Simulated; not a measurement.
Structures of InW$_{2}$: which is lowest?

Plane-wave DFT with scalar-relativistic PAW potentials, cutoff 420 eV, Γ-centred meshes chosen by cell and gap, Gaussian smearing with energies taken to zero width. Every cell was relaxed (cell and atoms) in a run of its own, within the symmetry of its start. Functional: PBE.

Relaxed structures (starts from databases or built by putting these elements on another compound's sites):
A. R-3m, 3 atoms in the computed cell, a = 3.096 Å, c = 20.359 Å; sites (symmetry × multiplicity) In -3m × 3, W 3m × 6; start: built
B. P4/nmm, 6 atoms in the computed cell, a = 4.243 Å, c = 6.690 Å; sites (symmetry × multiplicity) In 4mm × 2, W -4m2 × 2 + 4mm × 2; start: built
C. I4/mmm, 3 atoms in the computed cell, a = 3.344 Å, c = 9.562 Å; sites (symmetry × multiplicity) In 4/mmm × 2, W 4mm × 4; start: built

Problem. Rank them by energy. Could pressure change the order?

Solution.
| structure | group | E − E(lowest) (meV/atom) | V (Å³/atom) | gap on mesh (eV) |
| --- | --- | --- | --- | --- |
| C | I4/mmm | 0.0 | 17.82 | 0.00 |
| B | P4/nmm | 62 | 20.07 | 0.00 |
| A | R-3m | 84 | 18.78 | 0.00 |

C is lowest, 62 meV/atom under B. The lowest is also the densest of these, so pressure wouldn't bring one of the others in at first order. Other structures may lie lower than all of these, and vibrations aren't counted.

Spin-orbit coupling is left out, which matters for the bands of heavy elements.

Time and hardware: 3 timed runs behind this (PBE cell relaxation; inputs of 3 to 6 atoms) needed 84 s to 3 min of wall time each, on one thread of various AMD EPYC, Arm Neoverse and Intel Xeon processors. Launch command: `dft run input.yaml --threads 1 --pin off --max-ram 2560MiB --backend cpu --events-out ev --progress --plain --runs-dir out`. The hosts were shared, so the times are rough. The program was a development build.
